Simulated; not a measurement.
**GaBi: the effect of functional**

The system is GaBi.

```
Ga Bi
1.0
     0.00000    2.99922    2.99922
     2.99922    0.00000    2.99922
     2.99922    2.99922    0.00000
Ga Bi
1 1
Direct
  0.00000 0.00000 0.00000
  0.50000 0.50000 0.50000
```

The cell was built by a generator and needn't be a form met in nature.

Alike in all runs:

| Property | Result |
| --- | --- |
| Program | unnamed code |
| Task | relaxation of cell and atoms |
| Potentials or basis | built-in PAW |
| Cutoff | 420 eV (not typed: the program's choice for these potentials) |
| k mesh | 8 × 8 × 8 |
| Occupations | fermi-dirac, width 0.05 eV |
| Spin | no spin polarisation |

Each run relaxes the cell or the atoms first.

```csv
functional,relaxed volume (Å³/atom),relaxed volume (Å³/atom)
LDA,24.76,24.76
PBE,26.94,26.94
PBEsol,?,?
```

What does the run with functional PBEsol give?

Relaxed volume 25.48 Å³/atom; relaxed volume 25.48 Å³/atom.

Caveats: the plane-wave basis is chosen anew once the cell has moved, so the energies of steps on either side of that aren't comparable; the PAW data sets come from PBE, with cores solved anew for the run's functional, which leaves a small shift of forces and pressure (some runs).

Wall-clock times with 2 atoms in the input: PBE cell relaxation, 4.5 s; LDA cell relaxation, 6.7 s; PBEsol cell relaxation, 7.2 s. They ran on 2 threads of Intel Xeon Platinum 8259CL (Skylake/Cascade Lake). Each time covers all that its run computed. The hosts were shared, so the times are rough. The program was a development build.
